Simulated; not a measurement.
Two free-standing sheets computed with an electronic-structure code: HfO₂ (2H monolayer, relaxed with r2SCAN, a = 3.096 Å); ZnF₂ (1T monolayer, relaxed with r2SCAN, a = 3.117 Å). Levels count from the vacuum; they are Kohn-Sham or hybrid levels of free sheets, without interface dipoles, strain from stacking or quasiparticle shifts. Computed values alone, no measurements; non-magnetic cells, some hypothetical.

```tsv
level	HfO2 valence top (eV)	HfO2 conduction bottom (eV)	ZnF2 valence top (eV)	ZnF2 conduction bottom (eV)
PBE	-8.13	-6.07	-8.87	-4.21
r2SCAN	-8.55	-6.06	-9.32	-3.91
HSE06	-9.38	-5.83	-10.71	-3.54
PBE0	-9.79	-5.47	-11.12	-3.19
```

Q: Work out the band offsets of the pair with HSE06.

A: Valence offset: -9.38 − (-10.71) = 1.33 eV, with HfO₂ on top. Conduction offset: |-5.83 − (-3.54)| = 2.29 eV, with HfO₂ lower.

Q: Which type of alignment is that, and where do carriers collect?

A: Type I: both edges of HfO₂ lie inside the gap of ZnF₂, so electrons and holes collect in HfO₂. All levels in the table give this type.

Q: What is the lattice mismatch?

A: (3.117 − 3.096)/3.096 = +0.7 %, small enough for a commensurate stack with little strain.

Q: Do the edges of ZnF₂ straddle the water redox levels at pH 0, −4.44 and −5.67 eV?

A: The conduction bottom, -3.54 eV, lies 0.90 eV above H⁺/H₂, and the valence top, -10.71 eV, 5.04 eV below O₂/H₂O: yes, before overpotentials and solvation.

Spin-orbit coupling is left out, which matters wherever the heavy atoms make up the band edges.

Where an edge lies off the special points, it is a point of the mesh or the k point where a search put PBE's edge or least direct gap, reused for the other functionals, whose own edges may lie a little apart; PBE's own value is read along its path and can be a few hundredths of an eV high.

The meshes of the hybrids are coarse, so their gaps aren't converged to the digits shown.

For some runs the program warns that the potential is rough where the density is thin, which bears on empty states near the vacuum.

Timing: 12 timed runs behind this (inputs of 3 atoms) needed 3.4 to 23 s of wall time each (median 9.8 s), on 2 threads of AMD EPYC 7R13 (Zen 3), plus one NVIDIA H100 GPU for 8 of the runs. Among them: PBE band structure (2 runs), 3.4 to 7.1 s each on 2 threads; r2SCAN single point (2 runs), 7.5 to 11 s each on 2 threads; PBE relaxation (2 runs), 9 to 15 s each on one NVIDIA H100 GPU, with 2 threads; HSE06 single point (2 runs), 21 to 23 s each on one NVIDIA H100 GPU, with 2 threads. Each time covers all that its run computed. The hosts were shared, and the program was a development build.
